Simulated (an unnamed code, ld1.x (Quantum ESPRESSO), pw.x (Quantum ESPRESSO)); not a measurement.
# Equation-of-state test of one PAW potential (K)

K, PAW, made with ld1.x (Quantum ESPRESSO) 7.5 (PBE, scalar-relativistic). Core [Ne], reference 3s2 3p6 4s1 4p0. Waves: 3s (bound): rcut 1.90, rcutus 2.00 bohr; 4s (bound): rcut 1.90, rcutus 2.00 bohr; 3p (bound): rcut 2.45, rcutus 2.60 bohr; 4p (bound, empty): rcut 2.45, rcutus 2.60 bohr; 3d channel at 0.35 Ry: rcut 2.35, rcutus 2.70 bohr; 3d channel at 1.95 Ry: rcut 2.35, rcutus 2.70 bohr; 4f channel at 0.35 Ry: rcut 2.55, rcutus 2.95 bohr; 4f channel at 1.05 Ry: rcut 2.55, rcutus 2.95 bohr. Local part: all-electron potential smoothed inside 2.35 bohr (lloc = -1). Core correction: none. Augmentation charge: BESSEL, radius 1.85 bohr.

Atomic tests: cutoffs needed: 15 Ry and 21 Ry (the cutoffs (Ry, on a coarse ladder) from which the occupation-weighted sum of valence levels, in a spherical-Bessel basis at the reference potential, stays within 10 and 1 mRy of its value at 400 Ry); ghost test: no extra level below or beside the all-electron valence levels (s, p, d, f tested) (spherical-Bessel basis up to 400 Ry, 20 bohr box); configuration tests: test run stopped at test 4 of 5 (negative rho).

Crystal test: fcc K in pw.x 7.5, no spin, 9³ k-points, Fermi–Dirac smearing 0.01 Ry, cutoffs 40/320 Ry. The reference is all-electron LAPW (unnamed code) with the same functional, mesh and smearing; V0 and B0 come from Birch–Murnaghan fits to the pressures at five volumes. Errors are pseudo minus all-electron; Δ is the rms difference of the E(V) curves that follow from these fits, minima aligned, over ±6 % about the mean V0. Mesh and smearing are coarse, so the numbers serve the comparison and aren't converged zero-temperature values; the lattice is a test structure that the element need not adopt.

```
V (Å³/atom)  P all-electron (GPa)  P pseudo (GPa)
     70.778                  0.19            0.20
     72.640                  0.09            0.09
     74.503                 -0.01            0.00
     76.366                 -0.09           -0.08
     78.228                 -0.16           -0.15
```

All-electron: a0 = 6.675 Å (V0 = 74.37 Å³/atom), B0 = 3.5 GPa.

Pseudopotential: mean pressure error (GPa): +0.01; a0 (Å): 6.681; a0 error (%): +0.08; B0 error (%): -0.1; Δ (meV/atom): 0.1. Atomic configuration tests: test run stopped at test 4 of 5 (negative rho).

Question: At the middle volume, how do free energy and pressure move when the wave cutoff is lowered (ecutrho held at 320 Ry)?

Answer:

```csv
cutoff (Ry),shift of F (meV/atom),shift of P (GPa)
18,+30.0,-0.25
24,+5.1,-0.02
32,+0.9,-0.01
```

The run at the middle volume (35 k-points, 7 iterations) took about 38 s on one core of a shared host (Neoverse-V1, 32 threads, 247 GiB, load 14).
